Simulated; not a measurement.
## ZrAl$_{2}$: reading a single point

```
CELL_PARAMETERS angstrom
1.59558 2.76362 0.00000
-1.59558 2.76362 0.00000
0.00000 -1.84241 11.44798
ATOMIC_POSITIONS crystal
Al 0.29000 0.29000 0.87000
Al 0.71000 0.71000 0.13000
Al 0.12300 0.12300 0.36900
Al 0.87700 0.87700 0.63100
Zr 0.41700 0.41700 0.25100
Zr 0.58300 0.58300 0.74900
```

The numbers come from plane-wave PAW DFT: PBE, no spin polarisation, 420 eV, 9×9×9 Γ-centred k points, cold occupations (width 0.1968 eV). Nothing was relaxed.

Task: Which element gives electrons and which takes them?

Result: Bader charges in e: Zr -1.30, Al +0.65. In the mean Al gives up most and Zr takes most, against the order of Pauling's electronegativities.

Task: Is it stable against the elements?

Result: 2.19 eV an atom against the elements' usual phases (free molecules for gases, crystals otherwise, with no correction for O₂ or N₂), so at this geometry it isn't bound against them. Relaxing would lower it.

Task: What happens at the Fermi level?

Result: It is a metal, with about 5 states/eV a cell as the mean within 0.25 eV of the Fermi level, mostly Zr d (61 %) and Al p (31 %).

Task: Is the cell too large or too small?

Result: The pressure is 59.4 GPa (compression positive), so with the atoms held at these fractions the cell would first expand; the forces are large, so a full relaxation may end otherwise. The principal stresses 58.4, 58.4, 61.5 GPa differ, so its shape would change too.

Task: Which atom feels the largest force, and which way?

Result: The largest is on Al2 (and as large on other atoms): 8.11 eV/Å, components (0.00, 0.00, -8.11). It makes 127° with the line to a nearest neighbour, Zr5 at 2.31 Å.

Origin: a known structure type with other elements, at an estimated volume, so it need not be a known compound. Caveats: atoms or cell far from equilibrium; wide smearing.

Run time: the run behind this (6 atoms in its input) took 97 s on one thread (processor not recorded). The program was a development build.
